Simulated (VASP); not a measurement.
# Settings for SnO: density of states

SnO, P4/nmm (no. 129), 4 atoms in the cell. RevPBE; PAW potentials Sn_d, O (PBE set). VASP 6.6.1.

Wanted: density of states by 0.5 eV bins within 8 %.

What the run is for: density of states.

Caution: the series after EDIFF ran at its loose choice, so their scatter is partly unfinished convergence.

POSCAR:
```
SnO
1.0
    3.8136952200      0.0000000000      0.0000000000
    0.0000000000      3.8136952200      0.0000000000
    0.0000000000      0.0000000000      4.8869133000
Sn O
2 2
Direct
    0.5000000000      0.0000000000      0.7646261400
    0.0000000000      0.5000000000      0.2353738600
    0.0000000000      0.0000000000      0.0000000000
    0.5000000000      0.5000000000      0.0000000000
```

The series start from Plane-wave cutoff (eV): 460; k-point mesh: 10 × 10 × 8; Energy points (NEDOS): 2001; Occupations for the DOS: ISMEAR=-5; Electronic threshold (eV): 1e-6; Precision mode (PREC): Accurate. Each series keeps the choices made before it, and each single choice may use up half of a tolerance. Times cover all steps of a run.

## Plane-wave cutoff (eV)

| Plane-wave cutoff (eV) | Density of states by 0.5 eV bins, largest deviation against the largest value | Time (s) |
|---|---|---|
| 320 | 5.9 % | 15 |
| 400 | 0.96 % | 21 |
| 460 | 0.096 % | 27 |
| 520 | 0.069 % | 27 |
| 640 (reference) | 0 % | 29 |

Chosen: 400, the loosest value from which every tighter one stays within half of the tolerance.

## k-point mesh

| k-point mesh | Density of states by 0.5 eV bins, largest deviation against the largest value | Time (s) |
|---|---|---|
| 4 × 4 × 3 | 42 % | 14 |
| 5 × 5 × 4 | 41 % | 14 |
| 6 × 6 × 5 | 20 % | 17 |
| 8 × 8 × 6 | 12 % | 20 |
| 10 × 10 × 8 | 7.1 % | 21 |
| 11 × 11 × 9 | 8.6 % | 23 |
| 14 × 14 × 11 | 3.2 % | 31 |
| 17 × 17 × 13 (reference) | 0 % | 41 |

Chosen: 14 × 14 × 11.

## Energy points (NEDOS)

| Energy points (NEDOS) | Density of states by 0.5 eV bins, largest deviation against the largest value | Time (s) |
|---|---|---|
| 301 | 1.5 % | 31 |
| 501 | 2.4 % | 34 |
| 1001 | 0.51 % | 33 |
| 2001 | 0.23 % | 31 |
| 4001 (reference) | 0 % | 36 |

Chosen: 301.

## Occupations for the DOS

| Occupations for the DOS | Density of states by 0.5 eV bins, largest deviation against the largest value | Time (s) |
|---|---|---|
| ISMEAR=-5 | 0 % | 31 |
| ISMEAR=-4 | 0 % | 32 |
| ISMEAR=0 SIGMA=0.05 | 7.1 % | 32 |
| ISMEAR=0 SIGMA=0.1 | 7.5 % | 30 |
| ISMEAR=-15 SIGMA=0.025 | 0 % | 36 |

Chosen: ISMEAR=-5; no other choice that stays within half of the tolerance saves 30 % of the time.

## Electronic threshold (eV)

| Electronic threshold (eV) | Density of states by 0.5 eV bins, largest deviation against the largest value | Time (s) |
|---|---|---|
| 0.001 | 0.54 % | 28 |
| 0.0001 | 0.099 % | 31 |
| 1e-5 | 0.028 % | 33 |
| 1e-6 (reference) | 0 % | 31 |

Chosen: 0.001.

## Precision mode (PREC)

| Precision mode (PREC) | Density of states by 0.5 eV bins, largest deviation against the largest value | Time (s) |
|---|---|---|
| Normal | 1.1 % | 17 |
| Accurate (reference) | 0 % | 28 |

Chosen: Normal.

## All choices together

| Input | Density of states by 0.5 eV bins, largest deviation against the largest value | Time (s) |
|---|---|---|
| the program's defaults in the DOS step but for cutoff and precision (naive) | 30 % | 13 |
| chosen settings | 2.7 % | 17 |
| reference settings throughout | 0 % | 66 |

The tolerance is met.

## The input

INCAR.step1:
```
SYSTEM = SnO
GGA = RE
ISMEAR = 0
SIGMA = 0.03
LWAVE = .FALSE.
LCHARG = .TRUE.
NBANDS = 40
PREC = Normal
LASPH = .TRUE.
LREAL = .FALSE.
ALGO = Normal
EDIFF = 0.001
NELM = 120
GGA_COMPAT = .FALSE.
ENCUT = 400
EFERMI = MIDGAP
KPAR = 4
```

INCAR.step2, as INCAR.step1 but for:
```
- ISMEAR = 0
- SIGMA = 0.03
- LCHARG = .TRUE.
+ ISMEAR = -5
+ LCHARG = .FALSE.
+ NEDOS = 301
+ LORBIT = 11
+ EMIN = -9.7839
+ EMAX = 15.2161
+ ICHARG = 11
```

KPOINTS.step1:
```
k-points
0
Gamma
  6 6 5
```

KPOINTS.step2:
```
Automatic mesh
0
Gamma
  14 14 11
  0 0 0
```

Commands (each step's output is kept before the next begins):
```
cat potpaw_PBE.64/Sn_d/POTCAR potpaw_PBE.64/O/POTCAR > POTCAR
cp INCAR.step1 INCAR
cp KPOINTS.step1 KPOINTS
mpirun -np 4 vasp_std > vasp.out
cp INCAR.step2 INCAR
cp KPOINTS.step2 KPOINTS
mpirun -np 4 vasp_std > vasp.out
```

Limits: Spin-orbit coupling is off, though it shifts bands of the heavy elements by a tenth of an eV or more.

The chosen input took VASP 6.6.1 17 s on 4 cores (Intel Xeon 6975P-C (Granite Rapids)), a shared host.

## An input that fails: tetrahedra on too few k points

VASP's message: IBZKPT: tetrahedron method fails for NKPT<4. NKPT = 1.

k mesh: 10 × 10 × 8 becomes 1 × 1 × 1.

Changes against the starting input:
```
(step 2)
- NELM = 120
- KPAR = 4
+ NELM = 69
```
